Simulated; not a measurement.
Method: DFT PBE, scalar-relativistic, plane waves, PAW. Cutoff 420 eV, Γ-centred 12×12×6 mesh (6-atom cell), Gaussian smearing of 0.10 eV, no spin polarisation.

Energies over the elements count from the elements' standard structures at the same level, with no fitted energy shifts. The references include crystalline Hg.

Question: Suggest a trial structure for a hexagonal metal with formula TlHgSe, with a formation energy near −0.14 eV/atom and about 29 Å³ per atom, in a cell of 6 atoms.

Answer: TlHgSe, space group P6_3/mmc (No. 194). Tl is surrounded by 6 Hg at 3.52 Å, 6 Se at 3.52 Å and 2 Tl at 3.98 Å; around Hg lie 3 Se at 2.91 Å and 6 Tl at 3.52 Å; Se is surrounded by 3 Hg at 2.91 Å and 6 Tl at 3.52 Å.

```xyz
6
Lattice="5.0364 0.0000 0.0000 -2.5182 4.3617 0.0000 0.0000 0.0000 7.9518" Properties=species:S:1:pos:R:3 pbc="T T T"
Tl    0.0000    0.0000    3.9759
Tl    0.0000    0.0000    0.0000
Hg    0.0000    2.9078    5.9639
Hg    2.5182    1.4539    1.9880
Se    2.5182    1.4539    5.9639
Se    0.0000    2.9078    1.9880
```

The volume per atom is 29.11 Å³, the density is 9.20 g/cm³ and the energy over the elements is −0.14 eV/atom. The gap on the 12×12×6 mesh of the 6-atom cell is 0 eV (a metal).

It was reached by relaxing an invented guess, and it needn't be the stable form of this composition. Other answers may fit too; this one was computed.

Spin–orbit coupling, which can matter for Hg and Tl, is left out. The reference form of Se is held partly by dispersion forces, which this level lacks. A structure relaxed within its symmetry needn't be a true minimum.

Wall times with 6 atoms in the input, where recorded: PBE single point, 19 s; PBE cell relaxation (2 runs), 1.7 to 4.2 min each. They ran on one thread of Arm Neoverse N1. Launch command: `dft run input.yaml --threads 1 --pin off --max-ram 2560MiB --backend cpu --events-out ev --progress --plain --runs-dir out`. Each time covers all that its run computed. The hosts were shared with other jobs. The program was a development build.
